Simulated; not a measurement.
Start of a relaxation of TiAl₃N₄:

```yaml
crystal:
  lattice:
    - [-2.33817, 2.33817, 4.67635]
    - [2.33817, -2.33817, 4.67635]
    - [2.33817, 2.33817, -4.67635]
  atoms:
    - { symbol: Ti, position: [0.00000, 0.00000, 0.00000] }
    - { symbol: Al, position: [0.50000, 0.50000, 0.00000] }
    - { symbol: Al, position: [0.75000, 0.25000, 0.50000] }
    - { symbol: Al, position: [0.25000, 0.75000, 0.50000] }
    - { symbol: N, position: [0.75000, 0.75000, 0.00000] }
    - { symbol: N, position: [0.25000, 0.25000, 0.00000] }
    - { symbol: N, position: [0.50000, 0.00000, 0.50000] }
    - { symbol: N, position: [0.00000, 0.50000, 0.50000] }
```

Theory: DFT PBE, scalar-relativistic, plane waves, PAW. Cutoff 420 eV, Gaussian smearing, Γ-centred meshes. Cell and atoms relax first on a coarse mesh and then on a finer one. In between, the cell is made exact in the group found at 0.06 Å. In metals the finer mesh still leaves noise of several meV/atom or more. The steps can't lower the symmetry of their start. Collinear spin, starting moments Ti 1.0 μB.

A guess keeps its type if space group and coordination stay and the shape of the cell changes little (axis ratios within about 15 %, angles within 6°); the volume may change.

Problem. Will the relaxed cell still be of the starting type?

Solution. It keeps its type. The symmetry stays I4/mmm (No. 139). The volume per atom shrinks by 30.8 %, from 12.8 to 8.8 Å³. The shortest distance goes from 2.34 Å (Al–N and Ti–N) to 1.99 Å (Al–N). The ratio c/a of the conventional cell changes by a factor of 1.00. Counting neighbours within 15 % of an atom's shortest distance, the start has Al 6, N 6, Ti 6 and the end Al 6, N 6, Ti 6.

The last run used collinear spin, a 12×12×12 mesh for its 8-atom cell and Gaussian smearing of 0.10 eV. A structure relaxed within its symmetry needn't be a true minimum. Another cell of TiAl3N4 relaxed alike but without spin, in P4/mmm, lies 67 meV/atom lower, so this cell isn't the stable form at this level.

Wall time of the runs with 8 atoms in the input, where recorded: PBE single point, 7.1 s; PBE cell relaxation (3 runs), 35 to 91 s each. They ran on one thread of AMD EPYC 9R45 (Zen 5). Launch command: `dft run input.yaml --threads 1 --pin off --max-ram 2560MiB --backend cpu --events-out ev --progress --plain --runs-dir out`. The times give a sense of scale, and aren't a controlled comparison. The hosts were shared, so the times are rough. The program was a development build.
